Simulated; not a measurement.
This run works on a generated trial structure, not on a known crystal.

Input and command of a plane-wave DFT calculation:

```yaml
crystal:
  lattice:
    - [7.6778693179, 0.0, 0.0]
    - [-3.8389346589, 6.6492298762, 0.0]
    - [0.0, 0.0, 6.0489299199]
  atoms:
    - { symbol: Ti, position: [0.0, 0.0, 0.0], spin: 0.16 }
    - { symbol: Ti, position: [0.0, 0.0, 0.5], spin: 0.16 }
    - { symbol: Br, position: [0.2750361614, 0.0, 0.25] }
    - { symbol: Br, position: [0.2750361614, 0.2750361614, 0.75] }
    - { symbol: Br, position: [0.0, 0.2750361614, 0.25] }
    - { symbol: Br, position: [0.7249638386, 0.0, 0.75] }
    - { symbol: Br, position: [0.7249638386, 0.7249638386, 0.25] }
    - { symbol: Br, position: [0.0, 0.7249638386, 0.75] }
basis:
  ecutwfc: 420
kpoints:
  mp_grid: { grid: [6, 6, 6] }
hamiltonian:
  xc: pbe
scf:
  occupations: { method: gaussian, width: 0.1 }
output:
  forces: true
  stress: true
  eigenvalues: true
  populations: true
magnetization:
  spin_polarized: true
relax:
  adjacent_minimum: "off"
  f_tol: 0.01
  max_steps: 30
  cell: { stress_tol: 0.1, fix: [volume] }
```

```bash
dft run input.yaml --threads 1 --pin off --max-ram 2560MiB --backend cpu --events-out ev --progress --plain --runs-dir out
```

Processor: Intel(R) Xeon(R) Platinum 8488C (Sapphire Rapids), 1 thread, on a host shared with other jobs.

Task: Estimate time, memory and problem size.

Result: About 2.3 min, peak memory 0.96 GiB. It solves 42 bands at 28 k points (after reduction by symmetry) with about 6051 plane waves, in 33 SCF iterations over 4 ionic steps.
